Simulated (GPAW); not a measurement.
A run of GPAW 26.7.0 is set up as follows.

The input run.py:

```python
from ase.dft.bandgap import bandgap
from ase.io import read, write
from ase.units import GPa
from gpaw import GPAW, PW

atoms = read('CsRe.xyz')

calc = GPAW(mode=PW(600),
            xc='PBE',
            kpts={'size': (7, 7, 7), 'gamma': True},
            occupations={'name': 'fermi-dirac', 'width': 0.05},
            nbands=22,
            convergence={'density': 1e-05, 'energy': 1e-05},
            maxiter=150,
            txt='gpaw.txt')
atoms.calc = calc
energy = atoms.get_potential_energy()
forces = atoms.get_forces()
stress = atoms.get_stress()
calc.write('gs.gpw')
write('result.traj', atoms)
print(f'Energy: {energy:.6f} eV')
print('Forces (eV/A):')
print(forces.round(4))
print('Stress (GPa):', (stress / GPa).round(3))
print('Fermi level:', round(calc.get_fermi_level(), 4), 'eV')
print(f'Gap: {bandgap(calc)[0]:.4f} eV, direct: {bandgap(calc, direct=True)[0]:.4f} eV')

path = atoms.cell.bandpath('GXWKGLUWLK,UX', npoints=80, eps=1e-4)
bs_calc = calc.fixed_density(kpts=path, symmetry='off', nbands=38,
                             convergence={'bands': 'CBM+6.0', 'eigenstates': 1e-6}, txt='bands.txt')
bs = bs_calc.band_structure()
bs.write('bs.json')
print(f'Gap on the path: {bandgap(bs_calc)[0]:.4f} eV')
```

Contents of CsRe.xyz:

```xyz
2
Lattice="0.0000000000 3.4223023900 3.4223023900 3.4223023900 0.0000000000 3.4223023900 3.4223023900 3.4223023900 0.0000000000" Properties=species:S:1:pos:R:3 pbc="T T T"
Cs     1.7111511950      1.7111511950      1.7111511950
Re     3.4223023900      3.4223023900      3.4223023900
```

Potentials or basis: GPAW PAW data sets (gpaw-data 1.2.1), pw.

Command:

```bash
$ OMP_NUM_THREADS=1 python run.py
```

(1) Predict the band gap along the path.

(2) Estimate the pressure.

Answers

(1) none (metal or under the smearing width).

(2) -1.1 GPa.

Caveat: spin-orbit coupling is left out, which moves the levels of the heavy elements.

Cost: the PBE band structure behind this (2 atoms in its input) needed 1.7 min on one thread of Arm Neoverse V2. The host was shared with other jobs.
